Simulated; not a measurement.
Theory: DFT PBE, scalar-relativistic, plane waves, PAW. All cells share a 420 eV cutoff and Γ-centred k meshes spaced about 0.3 Å⁻¹ or finer (0.25 for metals, 2π included). These runs have no spin polarisation.

A search over trial structures of Ti2SeS gave this relaxed cell.

```cif
data_structure
_symmetry_space_group_name_H-M 'P-6m2'
_symmetry_Int_Tables_number 187
_cell_length_a 3.3422
_cell_length_b 3.3422
_cell_length_c 6.6270
_cell_angle_alpha 90.000
_cell_angle_beta 90.000
_cell_angle_gamma 120.000
_cell_volume 64.11
loop_
_atom_site_label
_atom_site_type_symbol
_atom_site_symmetry_multiplicity
_atom_site_Wyckoff_symbol
_atom_site_fract_x
_atom_site_fract_y
_atom_site_fract_z
_atom_site_occupancy
Ti1 Ti 2 i 0.66667 0.33333 0.23800 1
Se1 Se 1 b 0.00000 0.00000 0.50000 1
S1 S 1 a 0.00000 0.00000 0.00000 1
```

Q: Does it survive phonon and random-displacement tests?

A: As far as tested, yes. The phonons on a 3×3×1 q mesh of the computed 4-atom cell show no imaginary mode. (Phonon run: 12×12×6 k mesh, Gaussian smearing of 0.10 eV.) After random moves of the atoms it relaxes back. The optical modes at Γ run from 194 to 334 cm⁻¹, and the highest mode on the mesh lies at 353 cm⁻¹. Around Ti lie 3 S at 2.49 Å and 3 Se at 2.60 Å; Se has 6 Ti at 2.60 Å; around S lie 6 Ti at 2.49 Å.

Phonons of metals hang on the k mesh and the smearing.

Wall time of the runs, where recorded: PBE cell relaxation (4 atoms), 91 s on one thread; PBE phonon run, 11 min on 3 threads. They ran on Intel Xeon at 2.5 GHz (Skylake/Cascade Lake). Each time covers all that its run computed. The hosts were shared with other jobs. The program was a development build.
